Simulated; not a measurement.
A free-standing puckered monolayer of As, relaxed with r2SCAN. The sheet's in-plane cell has a = 4.807 Å, b = 3.634 Å (γ = 90.0°), and its outermost atoms lie 2.36 Å apart along the normal. As has 3 As at 2.47 Å.

```xyz
4
Lattice="4.8073 0.0000 0.0000 0.0000 3.6339 0.0000 0.0000 0.0000 28.2704" Properties=species:S:1:pos:R:3 pbc="T T F"
As    0.3655    0.0000   10.6786
As    2.0381    1.8169   10.6786
As    2.7692    1.8169    8.3214
As    4.4418    0.0000    8.3214
```
Two periodic directions, a and b.

4 runs of a plane-wave code on this cell differ in the functional (and in the settings that go with it). Levels are in eV from each run's valence top; v1 is the last filled band, c1 the first empty one.

Run A, mean stress -1.4 N/m (compression positive):

| point | v4 | v3 | v2 | v1 | c1 | c2 |
| --- | --- | --- | --- | --- | --- | --- |
| Γ | -2.63 | -1.47 | -1.07 | 0.00 | 0.86 | 2.04 |
| X | -1.74 | -1.74 | -0.78 | -0.78 | 1.53 | 1.53 |
| S | -3.93 | -3.93 | -1.20 | -1.20 | 2.55 | 2.55 |

Run B, mean stress 0.0 N/m (compression positive):

| point | v4 | v3 | v2 | v1 | c1 | c2 |
| --- | --- | --- | --- | --- | --- | --- |
| Γ | -2.77 | -1.45 | -1.14 | 0.00 | 1.14 | 2.44 |
| X | -1.85 | -1.85 | -0.74 | -0.74 | 1.91 | 1.91 |
| S | -4.07 | -4.07 | -1.26 | -1.26 | 2.90 | 2.90 |

Run C, mean stress -0.3 N/m (compression positive):

| point | v4 | v3 | v2 | v1 | c1 | c2 |
| --- | --- | --- | --- | --- | --- | --- |
| Γ | -2.86 | -1.52 | -1.16 | 0.00 | 1.60 | 2.91 |
| X | -1.89 | -1.89 | -0.73 | -0.73 | 2.36 | 2.36 |
| S | -4.21 | -4.21 | -1.32 | -1.32 | 3.41 | 3.41 |

Run D, mean stress +1.1 N/m (compression positive):

| point | v4 | v3 | v2 | v1 | c1 | c2 |
| --- | --- | --- | --- | --- | --- | --- |
| Γ | -2.63 | -1.44 | -1.07 | 0.00 | 0.92 | 2.11 |
| X | -1.74 | -1.74 | -0.75 | -0.75 | 1.62 | 1.62 |
| S | -3.92 | -3.92 | -1.20 | -1.20 | 2.62 | 2.62 |

Question: Match the runs to LDA, PBE, r2SCAN, r2SCANh.

Answer: A is LDA, B is r2SCAN, C is r2SCANh, D is PBE. In order of the gap: LDA 0.86, PBE 0.92, r2SCAN 1.14, r2SCANh 1.60 eV. The stress vanishes for r2SCAN, which relaxed the cell.

Values at 0 K without nuclear motion; spin polarisation is off, and the phase may be a hypothetical one.

The runs are scalar-relativistic, without spin-orbit coupling.

The stress of a hybrid is loosely converged in these runs.

The meshes of the hybrids are coarse, so their gaps aren't converged to the digits shown.

Wall-clock times with 4 atoms in the input: LDA single point, 9.5 s on 2 threads; PBE band structure, 14 s on 2 threads; r2SCAN single point, 21 s on 2 threads; r2SCAN relaxation, 27 s on one NVIDIA H100 GPU, with 2 threads; PBE relaxation, 28 s on one NVIDIA H100 GPU, with 2 threads; r2SCANh single point, 53 s on one NVIDIA H100 GPU, with 2 threads. They ran on 2 threads of AMD EPYC 7R13 (Zen 3), plus one NVIDIA H100 GPU for 3 of the runs. This isn't a like-for-like benchmark. The hosts were shared, so the times are rough. The program was a development build.
